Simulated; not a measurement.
# rocksalt-structured ThS

Level of theory: DFT, PBE, scalar-relativistic, no spin polarisation; plane waves to 420 eV with PAW datasets, Γ-centred 10×10×10 mesh, 0.05 eV Gaussian smearing. The datasets are the program's generated set soft_2.

```
Th S
1.0
     0.00000    2.85737    2.85737
     2.85737    0.00000    2.85737
     2.85737    2.85737    0.00000
Th S
1 1
Direct
  0.50000 0.50000 0.50000
  0.00000 0.00000 0.00000
```

The start was a prototype's sites filled with these elements; the Crystallography Open Database holds the compound in this structure.

Cell and atoms are those of this level's equilibrium.

Path: Γ–X–U | K–Γ–L–W–X, with Γ = (0.000, 0.000, 0.000), X = (0.500, 0.000, 0.500), U = (0.625, 0.250, 0.625), K = (0.375, 0.375, 0.750), L = (0.500, 0.500, 0.500), W = (0.500, 0.250, 0.750) in reciprocal vectors of the calculation's cell.

Is it a metal or an insulator, and if it has a gap, where are the band edges on this path?

A metal: bands cross the Fermi level.

Bands as a text map, energy in eV from the Fermi level (dashes), each leg drawn with the same width:
```
  2.75 |   **           *  **      **    *              
  2.50 |*****               *************               
  2.25 |  *  ***************         *******************
  2.00 |    **            **      * * ***    ******     
  1.75 |   *  ***************      ***  ****************
  1.50 |     *******  ***   **    **       **** ********
  1.25 | ** ***   ****** **  *   **        *        *   
  1.00 |   **        **** **     *    *****        *    
  0.75 | ***            **  *** *    *   *        *     
  0.50 |*                 * * **    *  ** *             
  0.25 |                 *         *  *  * *     *      
  0.00 |--*----------------*---------*----**------------
 -0.25 |                    **    *         **  *       
 -0.50 |**                *  *****  *        ***        
 -0.75 | *                 * **  ***            *       
 -1.00 |                *   *                           
 -1.25 |                                         *      
 -1.50 |  *           **                                
 -1.75 |             *                            *     
 -2.00 |   *                                       *    
 -2.25 |    *       *                                   
 -2.50 |          **                                *   
 -2.75 |     **  *                                   *  
 -3.00 |       **                                     **
 -3.25 |                                                
 -3.50 |                                                
 -3.75 |                                                
 -4.00 |     *********                            ******
        Γ      X      UK       Γ       L       W       X
```

A formal count (Th⁴⁺, S²⁻) leaves 2 electrons a formula unit beyond the anions' closed shells. They go into the bands above the anion p states, which fits the metal found.

No spin–orbit coupling, a notable omission for heavy elements.

The PBE single point behind this (2 atoms in its input) took 14 s of wall time on 2 threads (processor not recorded). The program was a development build.
